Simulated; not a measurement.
I need a ranking of structure types by relaxed energy of AlC3 on several prototypes. Use the program's Python interface. Level of theory (first run): PBE, PAW, cutoff 500 eV, 7×7×7 k-points, Fermi-Dirac smearing of 0.05 eV.

`alc3_prototypes.py`:
```python
"""Relaxed energies of AlC3 in several structure types."""

import csv
import logging
import sys
import warnings

import dft as az
import numpy as np
import spglib

logging.basicConfig(stream=sys.stdout, format="[%(levelname)s] %(message)s")
logger = logging.getLogger("alc3")
logger.setLevel(logging.INFO)

FUNCTIONAL = "pbe"
CUTOFF_EV = 500
K_SPACING = 0.3
OCCUPATIONS = "fermi_dirac"
WIDTH_EV = 0.05


def cu3au(first, second, a):
    return (
        az.Lattice.cubic(a)
        .space_group(221)
        .atom(first, (0, 0, 0))
        .atom(second, (0, 0.5, 0.5))
    )


def reo3(A, B, a):
    return (
        az.Lattice.cubic(a)
        .space_group(221)
        .atom(A, (0, 0, 0))
        .atom(B, (0.5, 0, 0))
    )


def fe3al(a_site, b_site, a):
    return (
        az.Lattice.fcc(a)
        .space_group(225)
        .atom(a_site, (0, 0, 0))
        .atom(b_site, (0.5, 0.5, 0.5))
        .atom(b_site, (0.25, 0.25, 0.25))
        .primitive()
    )


def compute(name, crystal):
    calc = (
        crystal.calculation()
        .functional(FUNCTIONAL)
        .basis(CUTOFF_EV)
        .kpoints(spacing=K_SPACING)
        .occupations(OCCUPATIONS, width=WIDTH_EV)
        .stress()
        .band_table()
    )
    calc = calc.relax(force_tolerance=0.02, max_steps=40, cell=True)
    return calc.run()


def space_group(outcome):
    sites = outcome.report["lattice"]["sites"]
    kinds = sorted({site["symbol"] for site in sites})
    cell = (outcome.lattice.cell_ang, [site["position_frac"] for site in sites], [kinds.index(site["symbol"]) for site in sites])
    return spglib.get_spacegroup(cell, symprec=0.01)


def volume_per_atom(outcome):
    return abs(np.linalg.det(outcome.lattice.cell_ang)) / len(outcome.lattice.sites)


def pressure_gpa(outcome):
    return float(np.trace(outcome.report["stress_gpa"]) / 3)


def main() -> None:
    # a is a first guess in angstrom
    warnings.simplefilter("ignore", az.DeckWarning)

    phases = {}
    phases["Cu3Au"] = cu3au("Al", "C", 3.21)
    phases["ReO3"] = reo3("Al", "C", 3.5)
    phases["Fe3Al"] = fe3al("Al", "C", 5.09)

    done = {}
    for name, crystal in phases.items():
        done[name] = compute(name, crystal)
        logger.info(f"{name}: {done[name].report['energy_sigma0_ev']:.4f} eV, {len(done[name].lattice.sites)} atoms")

    energy = {name: o.report["energy_sigma0_ev"] / len(o.lattice.sites) for name, o in done.items()}
    lowest = min(energy.values())
    rows = [(name, len(o.lattice.sites), 1000 * (energy[name] - lowest), space_group(o), volume_per_atom(o), pressure_gpa(o)) for name, o in done.items()]
    rows.sort(key=lambda row: row[2])
    with open("prototypes.csv", "w", newline="") as handle:
        writer = csv.writer(handle)
        writer.writerow(["phase", "atoms", "dE (meV/atom)", "space group", "V (A^3/atom)", "P (GPa)"])
        writer.writerows([round(v, 4) if isinstance(v, float) else v for v in row] for row in rows)
    print(open("prototypes.csv").read())
    print("order:", " < ".join(row[0] for row in rows))


if __name__ == "__main__":
    main()
```

```console
$ python alc3_prototypes.py
[INFO] Cu3Au: -1279.5192 eV, 4 atoms
[INFO] ReO3: -1277.5115 eV, 4 atoms
[INFO] Fe3Al: -1278.8866 eV, 4 atoms
phase,atoms,dE (meV/atom),space group,V (A^3/atom),P (GPa)
Cu3Au,4,0.0,Pm-3m (221),8.2427,0.0007
Fe3Al,4,158.1646,Fm-3m (225),8.7021,0.0169
ReO3,4,501.945,Pm-3m (221),15.2691,0.0334

order: Cu3Au < Fe3Al < ReO3
```

Absolute energies stand on the zero of these potentials, so only differences at equal settings mean something. For the metals among these phases the mesh is modest: differences between phases can be off by up to 40 meV an atom. Pressure is positive in compression. The cells are built on prototypes, so most aren't the phase found in nature. Rows bear the name of their start, and a relaxation keeps or raises the symmetry. Differences under about 40 meV an atom lie within the error of mesh and functional. The whole script took 18 s on 1 thread of Arm Neoverse V2, with other jobs on the host, peak memory 0.4 GiB.

(Lines on the test bed's own set-up are left out of the output.)
